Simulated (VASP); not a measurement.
**Results of a VASP single-point calculation on GeSe (strained rocksalt)**

POSCAR

```
Ge Se
 1.0000000000000000
     0.0000000000000000    2.7827816597999999    2.7827816597999999
     2.7827816597999999    0.0000000000000000    2.7827816597999999
     2.7827816597999999    2.7827816597999999    0.0000000000000000
 Ge  Se
   1   1
Cartesian
  0.0000000000000000  0.0000000000000000  0.0000000000000000
  2.7827816597999999  2.7827816597999999  2.7827816597999999
```

```yaml
gap_between_bands_v_and_c: 0.04 eV
least_direct_gap: 0.11 eV
```

Band v is the last that the valence electrons fill when counted band by band, and c is the next. Levels in eV from the top of v:

| point | v−1 | v | c | c+1 |
| --- | --- | --- | --- | --- |
| Γ | -2.90 | -2.90 | 4.13 | 4.13 |
| X | -4.86 | -4.86 | 2.80 | 5.86 |
| K | -4.27 | -3.50 | 3.49 | 3.73 |
| L | -2.61 | 0.00 | 0.11 | 0.36 |
| W | -6.23 | -1.28 | 0.97 | 5.73 |

**Question.** Which of these levels of theory gave these results?
A. LDA
B. r²SCAN
C. PBE
D. PBE with spin–orbit coupling
E. PBE0
F. PBEsol
G. HSE06

**Answer.** B.

The INCAR was:

```
LREAL = .FALSE.
LASPH = .TRUE.
NBANDS = 17
NELM = 120
ISIF = 2
PREC = Accurate
EDIFF = 1E-7
ALGO = Normal
ENCUT = 520
METAGGA = R2SCAN
LWAVE = .FALSE.
SIGMA = 0.02
ISMEAR = -1
LCHARG = .FALSE.
NSW = 0
IBRION = -1
```

Time and hardware: the r2SCAN single point behind this (2 atoms in its input) took 67 s (wall time) on one MPI rank of Intel Xeon Platinum 8488C. Command: `mpirun -np 1 vasp_std`. The host was shared with other jobs, which can slow a run.
